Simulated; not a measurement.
Below is a relaxed structure of Cd2SeS. The cell was found from a structure generator's guess, not taken from experiment.

Theory: DFT PBE, scalar-relativistic, plane waves, PAW. Cutoff 420 eV, Γ-centred mesh, Gaussian smearing, no spin polarisation.

```
Cd Se S
1.0
     2.14197    1.23667    7.00504
    -2.14197    1.23667    7.00504
     0.00000   -2.47334    7.00504
Cd Se S
2 1 1
Direct
  0.00337 0.00337 0.00337
  0.49645 0.49645 0.49645
  0.87580 0.87580 0.87580
  0.37438 0.37438 0.37438
```

The zero of energy is the elements' standard structures at the same level; no fitted shifts are applied.

Q: Find its symmetry and describe it.

A: R3m (No. 160), with Se and S ordered on zinc blende sites. Conventional cell: a = 4.284 Å, c = 21.015 Å. Around Cd on its first site lie 3 S at 2.60 Å and 1 Se at 2.68 Å; around Cd on its second site lie 1 S at 2.57 Å and 3 Se at 2.66 Å; Se is surrounded by 4 Cd at 2.66–2.68 Å; S is surrounded by 4 Cd at 2.57–2.60 Å.

Q: How far does it lie from the elements in energy?

A: −0.637 eV/atom. Whether it is stable depends on the other phases of the system, which aren't compared here.

Q: Is it a metal?

A: No, the gap on the 6×6×6 mesh is 0.62 eV.

The last run used a 6×6×6 mesh for its 4-atom cell and Gaussian smearing of 0.02 eV. Kohn–Sham gaps at this level usually fall short of measured ones. The reference forms of S and Se are held partly by dispersion forces, which this level lacks. A later test with randomly moved atoms came back to the same energy, though modes that don't fit the test's cell weren't probed.

Wall times with 4 atoms in the input, where recorded: PBE single point, 4.8 s; PBE cell relaxation (2 runs), 20 to 21 s each. They ran on one thread of Intel Xeon 6975P-C (Granite Rapids). Launch command: `dft run input.yaml --threads 1 --pin off --max-ram 2560MiB --backend cpu --events-out ev --progress --plain --runs-dir out`. Each time covers all that its run computed. The hosts were shared with other jobs. The program was a development build.
